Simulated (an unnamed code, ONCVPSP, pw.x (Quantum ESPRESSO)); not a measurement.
**Equation-of-state test of one ONCV potential (Pa (Z = 91))**

ONCVPSP 4.0.1.1 (patched build) input, shortened (lines: element, Z, core and valence counts, functional; n l f; lmax; l rc ep ncon nbas qcut; lloc lpopt rc5 dvloc0; l nproj debl; icmod fcfact rcfact), PBE, scalar-relativistic:

```
  Pa 91.00   12    6        4      upf
    1    0    2.00
    2    0    2.00
    2    1    6.00
    3    0    2.00
    3    1    6.00
    3    2   10.00
    4    0    2.00
    4    1    6.00
    4    2   10.00
    4    3   14.00
    5    0    2.00
    5    1    6.00
    5    2   10.00
    5    3    2.00
    6    0    2.00
    6    1    6.00
    6    2    1.00
    7    0    2.00
    3
    0    2.85    0.00    5    9    4.50
    1    2.35    0.00    4    8    5.00
    2    1.75    0.00    3    7    9.30
    3    1.75    0.00    3    8   11.10
    4    3    1.70    0.00
    0    2    3.60
    1    2    3.30
    2    2    3.40
    3    2    2.70
    3    2.50    1.55
```

Atomic tests: cutoffs needed: 40 Ha and 46 Ha (the cutoffs (Ha) at which the residual kinetic energy of the hardest occupied pseudo-wave falls to 1 and 0.1 mHa per electron); ghost test: no bound ghost flagged; GHOST(+) flagged for s at 54.2 eV; configuration tests: 2 of 4 tests not solved or not reliable.

Crystal test: bcc Pa in pw.x 7.5, no spin, 13³ k-points, Fermi–Dirac smearing 0.01 Ry, cutoffs 110/440 Ry. The reference is all-electron LAPW (unnamed code) with the same functional, mesh and smearing; V0 and B0 come from Birch–Murnaghan fits to the pressures at five volumes. Errors are pseudo minus all-electron; Δ is the rms difference of the E(V) curves that follow from these fits, minima aligned, over ±6 % about the mean V0. Mesh and smearing are coarse, so the numbers serve the comparison and aren't converged zero-temperature values; the lattice is a test structure that the element need not adopt.

```csv
V (Å³/atom),P all-electron (GPa),P pseudo (GPa)
23.947,4.08,4.43
24.577,1.51,1.79
25.207,-0.78,-0.55
25.837,-2.81,-2.62
26.467,-4.60,-4.46
```

All-electron: a0 = 3.683 Å (V0 = 24.98 Å³/atom), B0 = 88.9 GPa.

Pseudopotential: mean pressure error (GPa): +0.24; a0 (Å): 3.687; a0 error (%): +0.09; B0 error (%): +1.3; Δ (meV/atom): 1.4. Atomic configuration tests: 2 of 4 tests not solved or not reliable.

At the middle volume, how do free energy and pressure move when the wave cutoff is lowered (ecutrho kept at four times it)?

| cutoff (Ry) | shift of F (meV/atom) | shift of P (GPa) |
| --- | --- | --- |
| 50 | +9332.5 | -330.21 |
| 66 | +486.0 | -26.50 |
| 88 | +6.9 | -0.50 |

Input at the middle volume:

```
&control
  calculation='scf', prefix='x', pseudo_dir='./', outdir='./tmp', tstress=.true., disk_io='none'
/
&system
  ibrav=0, nat=1, ntyp=1, ecutwfc=110, ecutrho=440, nbnd=20,
  occupations='smearing', smearing='fd', degauss=0.01
/
&electrons
  conv_thr=1e-09, mixing_beta=0.4, electron_maxstep=70
/
ATOMIC_SPECIES
Pa 1.0 Pa.UPF
CELL_PARAMETERS angstrom
  -1.84708575 1.84708575 1.84708575
  1.84708575 -1.84708575 1.84708575
  1.84708575 1.84708575 -1.84708575
ATOMIC_POSITIONS crystal
Pa 0.0000 0.0000 0.0000
K_POINTS automatic
13 13 13 0 0 0
```

```bash
pw.x < Pa.scf.in > Pa.scf.out
```

Lines of the output:

```
Message from routine setup:
     using ibrav=0 with symmetry is DISCOURAGED, use correct ibrav instead
     lattice parameter (alat)  =       6.0457  a.u.
     unit-cell volume          =     170.1053 (a.u.)^3
     number of electrons       =        23.00
     number of Kohn-Sham states=           20
     kinetic-energy cutoff     =     110.0000  Ry
     charge density cutoff     =     440.0000  Ry
     scf convergence threshold =      1.0E-09
     Exchange-correlation= PBE
     number of k points=    84  Fermi-Dirac smearing, width (Ry)=  0.0100
     iteration #  1     ecut=   110.00 Ry     beta= 0.40
     total energy              =    -410.31604955 Ry
     estimated scf accuracy    <       0.45885852 Ry
     iteration #  2     ecut=   110.00 Ry     beta= 0.40
     total energy              =    -410.39953530 Ry
     estimated scf accuracy    <       0.00218975 Ry
     iteration #  3     ecut=   110.00 Ry     beta= 0.40
     total energy              =    -410.39950463 Ry
     estimated scf accuracy    <       0.00078939 Ry
     iteration #  4     ecut=   110.00 Ry     beta= 0.40
     total energy              =    -410.39963138 Ry
     estimated scf accuracy    <       0.00030444 Ry
     iteration #  5     ecut=   110.00 Ry     beta= 0.40
     total energy              =    -410.39965952 Ry
     estimated scf accuracy    <       0.00005311 Ry
     iteration #  6     ecut=   110.00 Ry     beta= 0.40
     total energy              =    -410.39960672 Ry
     estimated scf accuracy    <       0.00009188 Ry
     iteration #  7     ecut=   110.00 Ry     beta= 0.40
     total energy              =    -410.39963497 Ry
     estimated scf accuracy    <       0.00001436 Ry
     iteration #  8     ecut=   110.00 Ry     beta= 0.40
     total energy              =    -410.39963701 Ry
     estimated scf accuracy    <       0.00000025 Ry
     iteration #  9     ecut=   110.00 Ry     beta= 0.40
     total energy              =    -410.39963708 Ry
     estimated scf accuracy    <          1.1E-09 Ry
     iteration # 10     ecut=   110.00 Ry     beta= 0.40
     total energy              =    -410.39963708 Ry
     estimated scf accuracy    <          2.8E-09 Ry
     iteration # 11     ecut=   110.00 Ry     beta= 0.40
     the Fermi energy is    23.1691 ev
!    total energy              =    -410.39963708 Ry
     estimated scf accuracy    <          1.3E-11 Ry
     smearing contrib. (-TS)   =      -0.01272282 Ry
     The total energy is F=E-TS. E is the sum of the following terms:
     one-electron contribution =    -162.99843683 Ry
     hartree contribution      =      83.10891156 Ry
     xc contribution           =     -54.72570753 Ry
     ewald contribution        =    -275.77168145 Ry
     convergence has been achieved in  11 iterations
          total   stress  (Ry/bohr**3)                   (kbar)     P=       -5.47
     Message from routine punch:
     Nothing written, as per user request (disk_io='none')
```

The run at the middle volume (84 k-points, 11 iterations) took about 4 min on one core of a shared host (Neoverse-N1, 64 threads, 124 GiB, load 59).
